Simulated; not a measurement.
Structure optimisation: platinum, diamond

All numbers below come from DFT, PBEsol, plane waves (420 eV) with PAW, scalar-relativistic. (PAW data from PBE, frozen cores regenerated.)

k-point mesh 10×10×10, Fermi-Dirac smearing 0.1 eV, no spin polarisation. Cell and atoms relax.

Starting structure:

```yaml
crystal:
  lattice:
    - [0.0, 2.731412573, 2.731412573]
    - [2.731412573, 0.0, 2.731412573]
    - [2.731412573, 2.731412573, 0.0]
  atoms:
    - { symbol: Pt, position: [0.125, 0.125, 0.125] }
    - { symbol: Pt, position: [0.875, 0.875, 0.875] }
hamiltonian:
  xc: pbesol
  pseudopotentials:
    kind: paw
    paw:
      Pt: "pseudopotentials/Pt.paw"
basis:
  ecutwfc: 420
  fft_grid_basis: typed
kpoints:
  mp_grid: { grid: [10, 10, 10], shift: [0, 0, 0] }
magnetization:
  spin_polarized: false
scf:
  occupations: { method: fermi_dirac, width: 0.1 }
relax:
  max_steps: 60
  f_tol: 0.01
  cell: {}
output:
  write_density: true
  write_potential: true
  elf: true
  volumetric_format: npy
```

Q: The pressure at the start is 23.1 GPa. By how much does the volume change?

A: From 20.38 to 23.06 Å³ per atom, 13.2 %. The final cell has a = 5.693 Å.

Q: How much energy does the relaxation gain?

A: 170.8 meV per atom.

Path of the relaxation (the plane waves are chosen anew near the end, which can shift the energy a little):

| step | E − E(final) (meV/atom) | V (Å³/atom) | P (GPa) | max force (eV/Å) |
| --- | --- | --- | --- | --- |
| 0 | 170.75 | 20.378 | 23.11 | 0.000 |
| 1 | 4.25 | 23.506 | -2.43 | 0.000 |
| 2 | 0.95 | 23.168 | -0.58 | 0.000 |
| 3 | 0.73 | 23.064 | 0.02 | 0.000 |
| 4 | 0.00 | 23.064 | 0.03 | 0.000 |

Timing: the PBEsol relaxation behind this (2 atoms in its input) took 5.2 s on 2 threads (processor not recorded). The program was a development build.
